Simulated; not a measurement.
Input, command and steps of a relaxation.

```yaml
crystal:
  lattice:
    - [2.4254654107, -1.7724017154, 0.0]
    - [2.4254654107, 1.7724017154, 0.0]
    - [-0.8803801964, 0.0, 5.2384605063]
  atoms:
    - { symbol: Al, position: [0.0, 0.5, 0.0] }
    - { symbol: Al, position: [0.5, 0.0, 0.5] }
    - { symbol: O, position: [0.5816, 0.4184, 0.25] }
    - { symbol: O, position: [0.4184, 0.5816, 0.75] }
basis:
  ecutwfc: 420
kpoints:
  mp_grid: { grid: [6, 6, 4] }
hamiltonian:
  xc: pbe
scf:
  occupations: { method: gaussian, width: 0.1 }
  lower_state_search: "off"
output:
  forces: true
  stress: true
  eigenvalues: true
relax:
  adjacent_minimum: "off"
  f_tol: 0.04
  max_steps: 70
  cell: { stress_tol: 0.4 }
```

```bash
dft run input.yaml --threads 1 --pin off --max-ram 2560MiB --backend cpu --events-out ev --progress --plain --runs-dir out
```

Level of theory: DFT PBE, scalar-relativistic, plane waves, PAW.

Of 11 frames 10 are shown, positions in Å and forces in eV/Å; the SCF threshold varies from step to step. Steps run on the plane waves of an earlier cell, with a Pulay correction in the pressure. The basis is chosen afresh for the last frame, the zero of the energies, and at times for earlier ones too; energy and pressure step there, also at an unchanged geometry. Here that happened at step 8 (-22 meV/atom, 2.1 GPa); the frames before carry an error of that size.

```xyz
4
Lattice="2.4255 -1.7724 0.0000 2.4255 1.7724 0.0000 -0.8804 0.0000 5.2385" Properties=species:S:1:pos:R:3:forces:R:3 pbc="T T T" step=1 free_energy_over_end_meV_per_atom=319.50 pressure_GPa=-3.58
Al    1.2127    0.8862    0.0000    0.0000    0.0000    0.0000
Al    0.7725   -0.8862    2.6192    0.0000    0.0000    0.0000
O     2.2054   -0.2893    1.3096    0.0000    1.2713    0.0000
O     1.7652    0.2893    3.9288    0.0000   -1.2713    0.0000
4
Lattice="2.3383 -1.8589 0.0233 2.3383 1.8589 0.0233 -0.7985 0.0000 5.2677" Properties=species:S:1:pos:R:3:forces:R:3 pbc="T T T" step=2 free_energy_over_end_meV_per_atom=198.42 pressure_GPa=-6.11
Al    1.1691    0.9294    0.0116    0.0000    0.0000    0.0000
Al    0.7699   -0.9294    2.6455    0.0000    0.0000    0.0000
O     2.1386   -0.2050    1.3402    0.0000    0.9463    0.0000
O     1.7394    0.2050    3.9740    0.0000   -0.9463    0.0000
4
Lattice="2.2391 -1.9004 0.0578 2.2391 1.9004 0.0578 -0.6879 0.0000 5.1411" Properties=species:S:1:pos:R:3:forces:R:3 pbc="T T T" step=3 free_energy_over_end_meV_per_atom=101.71 pressure_GPa=0.78
Al    1.1195    0.9502    0.0289    0.0000    0.0000    0.0000
Al    0.7756   -0.9502    2.5995    0.0000    0.0000    0.0000
O     2.0671   -0.1024    1.3431    0.0000    0.3299    0.0000
O     1.7232    0.1024    3.9136    0.0000   -0.3299    0.0000
4
Lattice="2.1816 -1.9867 0.1061 2.1816 1.9867 0.1061 -0.5628 0.0000 5.0517" Properties=species:S:1:pos:R:3:forces:R:3 pbc="T T T" step=4 free_energy_over_end_meV_per_atom=49.23 pressure_GPa=1.00
Al    1.0908    0.9934    0.0530    0.0000    0.0000    0.0000
Al    0.8094   -0.9934    2.5789    0.0000    0.0000    0.0000
O     2.0409   -0.0288    1.3690    0.0000   -0.0581    0.0000
O     1.7595    0.0288    3.8948    0.0000    0.0581    0.0000
4
Lattice="2.1372 -2.0753 0.1457 2.1372 2.0753 0.1457 -0.4610 0.0000 4.9696" Properties=species:S:1:pos:R:3:forces:R:3 pbc="T T T" step=5 free_energy_over_end_meV_per_atom=29.29 pressure_GPa=-0.80
Al    1.0686    1.0377    0.0729    0.0000    0.0000    0.0000
Al    0.8381   -1.0377    2.5577    0.0000    0.0000    0.0000
O     2.0220   -0.0128    1.3881    0.0000   -0.0231    0.0000
O     1.7915    0.0128    3.8729    0.0000    0.0231    0.0000
4
Lattice="2.1449 -2.0811 0.1668 2.1449 2.0811 0.1668 -0.4182 0.0000 4.9182" Properties=species:S:1:pos:R:3:forces:R:3 pbc="T T T" step=7 free_energy_over_end_meV_per_atom=27.71 pressure_GPa=-0.08
Al    1.0724    1.0405    0.0834    0.0000    0.0000    0.0000
Al    0.8634   -1.0405    2.5425    0.0000    0.0000    0.0000
O     2.0403   -0.0048    1.3964    0.0000   -0.0041    0.0000
O     1.8313    0.0048    3.8555    0.0000    0.0041    0.0000
4
Lattice="2.1449 -2.0811 0.1668 2.1449 2.0811 0.1668 -0.4182 0.0000 4.9182" Properties=species:S:1:pos:R:3:forces:R:3 pbc="T T T" step=8 free_energy_over_end_meV_per_atom=5.57 pressure_GPa=2.04
Al    1.0724    1.0405    0.0834    0.0000    0.0000    0.0000
Al    0.8634   -1.0405    2.5425    0.0000    0.0000    0.0000
O     2.0403   -0.0048    1.3964    0.0000   -0.0047    0.0000
O     1.8313    0.0048    3.8555    0.0000    0.0047    0.0000
4
Lattice="2.1311 -2.1353 0.1718 2.1311 2.1353 0.1718 -0.4025 0.0000 4.8912" Properties=species:S:1:pos:R:3:forces:R:3 pbc="T T T" step=9 free_energy_over_end_meV_per_atom=0.92 pressure_GPa=-0.02
Al    1.0656    1.0676    0.0859    0.0000    0.0000    0.0000
Al    0.8643   -1.0676    2.5315    0.0000    0.0000    0.0000
O     2.0305   -0.0012    1.3946    0.0000   -0.0010    0.0000
O     1.8293    0.0012    3.8402    0.0000    0.0010    0.0000
4
Lattice="2.1344 -2.1379 0.1733 2.1344 2.1379 0.1733 -0.4005 0.0000 4.8779" Properties=species:S:1:pos:R:3:forces:R:3 pbc="T T T" step=10 free_energy_over_end_meV_per_atom=0.84 pressure_GPa=0.01
Al    1.0672    1.0690    0.0866    0.0000    0.0000    0.0000
Al    0.8670   -1.0690    2.5256    0.0000    0.0000    0.0000
O     2.0343   -0.0008    1.3928    0.0000   -0.0002    0.0000
O     1.8340    0.0008    3.8317    0.0000    0.0002    0.0000
4
Lattice="2.1344 -2.1379 0.1733 2.1344 2.1379 0.1733 -0.4005 0.0000 4.8779" Properties=species:S:1:pos:R:3:forces:R:3 pbc="T T T" step=11 free_energy_over_end_meV_per_atom=0.00 pressure_GPa=0.13
Al    1.0672    1.0690    0.0866    0.0000    0.0000    0.0000
Al    0.8670   -1.0690    2.5256    0.0000    0.0000    0.0000
O     2.0343   -0.0008    1.3928    0.0000   -0.0002    0.0000
O     1.8340    0.0008    3.8317    0.0000    0.0002    0.0000
```

The start puts this composition into another compound's structure type, which needn't suit it. At the end the space group is P4_2/mmc (tolerance 0.05 Å).

It took 10 s on 1 thread of Intel(R) Xeon(R) 6975P-C (Granite Rapids) (shared host), peak memory 0.37 GiB.

The k mesh is coarse. Spin polarisation was left out, and a magnetic state may lie lower.